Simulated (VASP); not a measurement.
Crystal: CaB4.

```
Ca B
1.0
    -2.69181    2.69181    1.66594
     2.69181   -2.69181    1.66594
     2.69181    2.69181   -1.66594
Ca B
1 4
Direct
  0.00000 0.00000 0.00000
  0.40000 0.20000 0.60000
  0.20000 0.60000 0.80000
  0.60000 0.80000 0.40000
  0.80000 0.40000 0.20000
```

The cell was built by a generator and needn't be a form met in nature.

The cell isn't the ideal one: species swapped into the ScAg4 type (I4/m, No. 87).

* Program: VASP 6.6.1
* Task: relaxation of cell and atoms
* Functional: PBE
* Potentials or basis: VASP PAW PBE potentials, release 64 (Ca_sv, B)
* Cutoff: 600 eV
* k mesh: 6 × 6 × 6
* Occupations: gaussian, width 0.1 eV
* Spin: no spin polarisation

At the start: pressure 10.9 GPa; volume 9.66 Å³/atom.

Task: Where does the relaxation end?

Result: Over 24 steps the energy falls by 1196.7 meV/atom and the volume is 11.11 Å³/atom (+15.0 %); space group I4/mmm (No. 139, to 0.05 Å).

Step by step:
```csv
step,energy change (eV),largest force (eV/Å),pressure (GPa),volume (Å³)
1,0.0000,2.3281,10.86,48.28
2,-1.2266,2.6876,-3.66,53.00
3,-2.7940,2.1984,-17.30,63.88
4,-3.5855,2.0253,-14.73,63.13
5,-2.2862,10.7314,15.14,60.91
6,-3.9893,1.4133,-11.44,62.65
7,-4.0283,3.0737,-1.31,61.75
8,-4.1708,0.9947,-7.57,62.24
9,-4.1791,1.2296,-6.36,62.13
10,-4.3941,0.9353,-6.95,60.59
11,-5.0472,0.6124,-7.39,56.04
12,-5.0874,2.5530,9.75,47.20
13,-5.3342,1.0949,-3.75,52.28
14,-5.3817,1.1730,-2.31,51.19
15,-5.3552,1.7790,3.22,49.19
16,-5.3964,1.3287,-0.88,50.62
17,-5.5890,1.0564,8.52,48.59
18,-5.5916,0.9293,11.21,48.10
19,-5.8123,0.2534,9.35,50.27
20,-5.8414,1.2653,9.07,52.08
21,-5.9714,0.4400,0.25,56.10
22,-5.9716,0.4099,-0.04,56.27
23,-5.9824,0.1213,-0.07,55.75
24,-5.9834,0.0031,-0.05,55.53
```

Final structure:
```
Ca B
1.0
    -3.11983    3.11983    1.42633
     3.11983   -3.11983    1.42633
     3.11983    3.11983   -1.42633
Ca B
1 4
Direct
  0.00000 0.00000 0.00000
  0.49967 0.13549 0.63517
  0.13549 0.50033 0.63582
  0.50033 0.86451 0.36483
  0.86451 0.49967 0.36418
```

Caveat: the k mesh is coarse (spacing up to 0.37 Å⁻¹), so the values aren't converged; the volume moved by over 15 % at a fixed basis, so the end points are rough.

The PBE cell relaxation behind this (5 atoms in its input) took 14 min on one MPI rank of Intel Xeon Platinum 8488C (Sapphire Rapids). The command was `mpirun -np 1 vasp_std > vasp.out`. The host was shared, so the time is rough.
